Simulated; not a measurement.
**N started on an O site in rutile SnO2, 72 atoms, charge 0**

Level of theory: DFT, PBEsol, PAW, plane waves.

Command:

```sh
dft run in.yaml --threads 8 --pin off --max-ram 118750MiB --runs-dir r --events-out ev --progress --plain --backend cuda --devices 0,
```

The input less its lattice and atoms (starting moments on atoms near the defect: 1 μB in all):

```yaml
crystal:
  symmetry: { detect: false }
kpoints:
  mp_grid: { grid: [1, 1, 1], shift: [0.25, 0.25, 0.25] }
hamiltonian:
  xc: pbesol
magnetization:
  spin_polarized: true
scf:
  occupations: { method: fermi_dirac, width: 0.01 }
relax:
  f_tol: 0.03
  max_steps: 80
  escape_saddle: false
  adjacent_minimum: "off"
output:
  forces: true
  eigenvalues: true
  populations: true
```

Start:

```
Sn O N
1.0
     9.53809    0.00000    0.00000
     0.00000    9.53809    0.00000
     0.00000    0.00000    9.63630
Sn O N
24 47 1
Cartesian
  9.5279 0.0206 9.6148
  0.0254 9.5156 3.1989
  9.5376 9.5197 6.4045
  9.5243 4.7693 0.0157
  9.5300 4.7478 3.2290
  0.0285 4.7771 6.4488
  4.7543 0.0107 0.0074
  4.7692 9.5349 3.2100
  4.7663 9.5281 6.4216
  4.7804 4.7577 0.0068
  4.7909 4.7760 3.2168
  4.7687 4.7950 6.4295
  2.3873 2.4061 1.6288
  2.3912 2.3617 4.8177
  2.3600 2.3662 8.0460
  2.3433 7.1426 1.6250
  2.4054 7.1784 4.8075
  2.4103 7.1755 8.0292
  7.1924 2.3920 1.5770
  7.1472 2.4100 4.8150
  7.1739 2.4230 8.0165
  7.1509 7.1779 1.6094
  7.1471 7.1556 4.8404
  7.1623 7.1396 8.0278
  1.4467 1.4688 9.6074
  1.4501 1.4409 3.2386
  1.4466 1.4571 6.4383
  1.4727 6.2357 9.6096
  1.4856 6.2294 3.2464
  1.4387 6.2501 6.3947
  6.2213 1.4871 9.6324
  6.2266 1.5065 3.2189
  6.2021 1.4748 6.4238
  6.2225 6.2322 0.0069
  6.2369 6.2101 3.2235
  6.2561 6.2409 6.4300
  3.2965 3.3303 0.0129
  3.3086 3.3349 3.2191
  3.3146 3.3373 6.4131
  3.3110 8.0536 9.6265
  3.3297 8.0847 3.2253
  3.3394 8.0896 6.4150
  8.0764 3.2953 9.6307
  8.0949 3.3266 3.2070
  8.0819 3.3075 6.4053
  8.1030 8.0904 0.0360
  8.0710 8.0691 3.2135
  8.0444 8.0660 6.4147
  0.9169 3.8382 1.5903
  0.9239 3.8478 4.8139
  0.9458 3.8802 8.0175
  0.9137 8.6308 1.6173
  0.9411 8.6224 4.7987
  0.9060 8.6405 8.0099
  5.6937 3.8112 1.5840
  5.7201 3.8303 8.0636
  5.7072 8.6240 1.5942
  5.7284 8.5796 4.8495
  5.7189 8.6292 8.0307
  3.8541 0.9218 1.6042
  3.8408 0.9135 4.8201
  3.8531 0.9366 7.9969
  3.8538 5.6995 1.6180
  3.8086 5.6822 4.8489
  3.8125 5.6886 8.0477
  8.5927 0.9449 1.6160
  8.6072 0.8864 4.8447
  8.6335 0.9264 8.0354
  8.6184 5.6974 1.6021
  8.5857 5.7024 4.7986
  8.6174 5.6830 8.0406
  5.6715 3.8573 4.8262
```

Steps:

```tsv
step	energy less the first (eV)	largest force component (eV/Å)
start	0.000	1.001
1	-0.521	0.506
2	-0.621	0.042
3	-0.622	0.006
```

End:

```
Sn O N
1.0
     9.53809    0.00000    0.00000
     0.00000    9.53809    0.00000
     0.00000    0.00000    9.63630
Sn O N
24 47 1
Direct
  0.99955 0.00103 0.00013
  0.00082 0.99974 0.33268
  0.00084 0.99976 0.66759
  0.00026 0.50026 0.00013
  0.00022 0.50048 0.33324
  0.00026 0.50049 0.66704
  0.50026 0.00030 0.00015
  0.50002 0.00030 0.33324
  0.50001 0.00031 0.66705
  0.50063 0.49990 0.00014
  0.49850 0.50190 0.33214
  0.49859 0.50207 0.66811
  0.25008 0.25030 0.16660
  0.24891 0.24990 0.50012
  0.25014 0.25032 0.83363
  0.24971 0.75080 0.16661
  0.24943 0.75112 0.50013
  0.24974 0.75081 0.83367
  0.74985 0.25067 0.16662
  0.75378 0.24673 0.50014
  0.74986 0.25071 0.83364
  0.75026 0.75042 0.16665
  0.75065 0.75163 0.50016
  0.75026 0.75046 0.83368
  0.15318 0.15356 0.00011
  0.15309 0.15307 0.33320
  0.15318 0.15305 0.66706
  0.15299 0.65377 0.00014
  0.15223 0.65440 0.33311
  0.15229 0.65439 0.66716
  0.65369 0.15294 0.00012
  0.65485 0.15113 0.33253
  0.65473 0.15124 0.66775
  0.65317 0.65371 0.00018
  0.65345 0.65442 0.33387
  0.65341 0.65459 0.66650
  0.34677 0.34745 0.00012
  0.34591 0.34715 0.33380
  0.34604 0.34719 0.66639
  0.34677 0.84756 0.00015
  0.34612 0.84830 0.33309
  0.34612 0.84831 0.66718
  0.84757 0.34688 0.00014
  0.84926 0.34581 0.33254
  0.84938 0.34570 0.66774
  0.84701 0.84737 0.00016
  0.84751 0.84740 0.33323
  0.84756 0.84740 0.66708
  0.09774 0.40409 0.16667
  0.09675 0.40374 0.50013
  0.09785 0.40414 0.83358
  0.09691 0.90363 0.16610
  0.09695 0.90365 0.50014
  0.09693 0.90363 0.83417
  0.59680 0.40362 0.16575
  0.59685 0.40372 0.83451
  0.59642 0.90271 0.16670
  0.59677 0.90374 0.50015
  0.59643 0.90275 0.83361
  0.40353 0.09759 0.16665
  0.40414 0.09845 0.50012
  0.40356 0.09761 0.83362
  0.40286 0.59768 0.16616
  0.40101 0.59959 0.50012
  0.40287 0.59772 0.83414
  0.90334 0.09724 0.16683
  0.90487 0.09564 0.50015
  0.90331 0.09722 0.83342
  0.90298 0.59703 0.16667
  0.90205 0.59638 0.50016
  0.90298 0.59702 0.83363
  0.59850 0.40205 0.50014
```

The run converged.

Time: 7.3 s of wall time on one NVIDIA GB300 with 8 processor threads, on a host shared with other runs; peak host memory 2.1 GiB.

Q: How much energy did the relaxation gain, and which atom moved most?

A: 0.62 eV in 3 steps, from a start with small random displacements; atom 20 (Sn) moved 0.07 Å, the median atom 0.03 Å (drift of the whole cell removed).

The moment started at 1 μB and ended at 1.0 μB; no other spin state is shown. The one k point has no symmetry partners, which can distort the end along one axis.
